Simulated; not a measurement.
Theory: DFT PBE, scalar-relativistic, plane waves, PAW. Several structures of Si3F were relaxed, and the powder pattern of one of them was computed from 10° to 70° in 2θ (λ = 1.5406 Å; lines under 1 % are left out).

Cu Kα1 powder pattern (kinematic, no thermal factors).
| 2θ (°) | relative intensity |
| --- | --- |
| 17.29 | 2 |
| 29.51 | 6 |
| 34.98 | 31 |
| 42.71 | 100 |
| 46.86 | 5 |
| 48.56 | 16 |
| 59.41 | 4 |
| 61.24 | 11 |
| 62.75 | 18 |
| 69.78 | 3 |

Question: Which structure gives it?
1.

Space group Im-3m (No. 229). a = 4.926 Å, b = 4.926 Å, c = 4.926 Å, α = 90.00°, β = 90.00°, γ = 90.00°
| atom | site | symmetry | x | y | z |
| --- | --- | --- | --- | --- | --- |
| Si | 6b | 4/mm.m | 0.5000 | 0.0000 | 0.0000 |
| F | 2a | m-3m | 0.0000 | 0.0000 | 0.0000 |

2.

Space group P4/mmm (No. 123). a = 4.598 Å, b = 4.598 Å, c = 2.658 Å, α = 90.00°, β = 90.00°, γ = 90.00°
| atom | site | symmetry | x | y | z |
| --- | --- | --- | --- | --- | --- |
| Si | 2f | mmm. | 0.0000 | 0.5000 | 0.0000 |
| Si | 1b | 4/mmm | 0.0000 | 0.0000 | 0.5000 |
| F | 1d | 4/mmm | 0.5000 | 0.5000 | 0.5000 |

3.

Space group P6_3/mmc (No. 194). a = 5.918 Å, b = 5.918 Å, c = 3.747 Å, α = 90.00°, β = 90.00°, γ = 120.00°
| atom | site | symmetry | x | y | z |
| --- | --- | --- | --- | --- | --- |
| Si | 6h | mm2 | 0.3629 | 0.1814 | 0.2500 |
| F | 2c | -6m2 | 0.3333 | 0.6667 | 0.2500 |

Answer: 3. Its strongest line, at 2θ = 42.71°, has d = λ/(2 sin θ) = 2.115 Å and is the (2 0 1) reflection of the conventional P6_3/mmc cell with a = 5.918 Å, c = 3.747 Å. The others have their strongest lines at 36.4° (1); 44.0° (2).

The cells needn't be stable.
